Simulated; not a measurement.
Zn6O: a bulk modulus from differences

The structure comes from a proposed guess, relaxed at this level; another structure or a mixture of phases may lie lower.

All numbers below come from an electronic-structure code, DFT PBE, scalar-relativistic, plane waves, PAW. Plane waves to 420 eV, a 12×12×4 mesh through Γ for the 7-atom cell and 0.10 eV Gaussian smearing; no spin polarisation.

```
Zn O
1.0
     2.99821    0.00000    0.00000
    -1.49911    2.59653    0.00000
     0.00000    0.00000   13.21989
Zn O
6 1
Direct
  0.33333 0.66667 0.23099
  0.00000 0.00000 0.01093
  0.00000 0.00000 0.37905
  0.33333 0.66667 0.53260
  0.00000 0.00000 0.68874
  0.33333 0.66667 0.84705
  0.33333 0.66667 0.08563
```

The cell was set to several volumes, with shape and atoms relaxed at each where symmetry leaves them free. Pressure is positive in compression, and energies count from the lowest row. No row has a gap on its mesh.

```tsv
row	V (Å³/atom)	P (GPa)	ΔE (meV/atom)
1	12.938	11.19	54.2
2	13.379	?	?
3	13.820	4.55	11.8
4	14.261	2.05	2.8
5	14.702	0.00	0.0
6	15.143	-1.72	2.3
7	15.584	-3.17	9.0
8	16.173	-4.72	23.7
```

Task: Find B = −V·ΔP/ΔV from rows 4 and 6 and from rows 1 and 3, and from the two its slope B′ and its value B0 at zero pressure.

Result: Rows 4 and 6 give −(14.261 + 15.143)/2 × (-1.72 − (2.05))/(15.143 − 14.261) = 62.8 GPa at a mean pressure of 0.16 GPa. Rows 1 and 3 give −(12.938 + 13.820)/2 × (4.55 − (11.19))/(13.820 − 12.938) = 100.7 GPa at a mean pressure of 7.87 GPa. So B′ = (100.7 − 62.8)/(7.87 − (0.16)) = 4.92 and B0 = 62.8 − 4.92 × (0.16) = 62.0 GPa. A third-order Birch–Murnaghan fit to all the energies gives B0 = 63.1 GPa and B′ = 5.1.

Task: Estimate the pressure and energy of row 2.

Result: From row 5, V0 = 14.702 × (1 + (0.00)/62.0) = 14.702 Å³/atom. Murnaghan's form P = (B0/B′)·[(V0/V)^B′ − 1] gives (62.0/4.92) × [(14.702/13.379)^4.92 − 1] = 7.44 GPa; the computed pressure is 7.58 GPa, so the estimate is off by -0.14 GPa. The work of compression from row 3, with the mean of the two pressures, gives ΔE = 11.8 + (7.44 + 4.55)/2 × (13.820 − 13.379)/160.2 × 1000 = 28.3 meV/atom (1 eV/Å³ = 160.2 GPa); the computed value is 28.4 meV/atom.

All volumes keep the k mesh of the relaxed cell. A structure relaxed within its symmetry needn't be a true minimum.

Wall times with 7 atoms in the input, where recorded: PBE cell relaxation (2 runs), 59 s to 3.9 min each; PBE fixed-volume relaxation (5 runs), 3.5 to 5.2 min each. They ran on one thread of Arm Neoverse V2. Launch command: `dft run input.yaml --threads 1 --pin off --max-ram 2560MiB --backend cpu --events-out ev --progress --plain --runs-dir out`. This isn't a like-for-like benchmark. The hosts were shared, and the program was a development build.
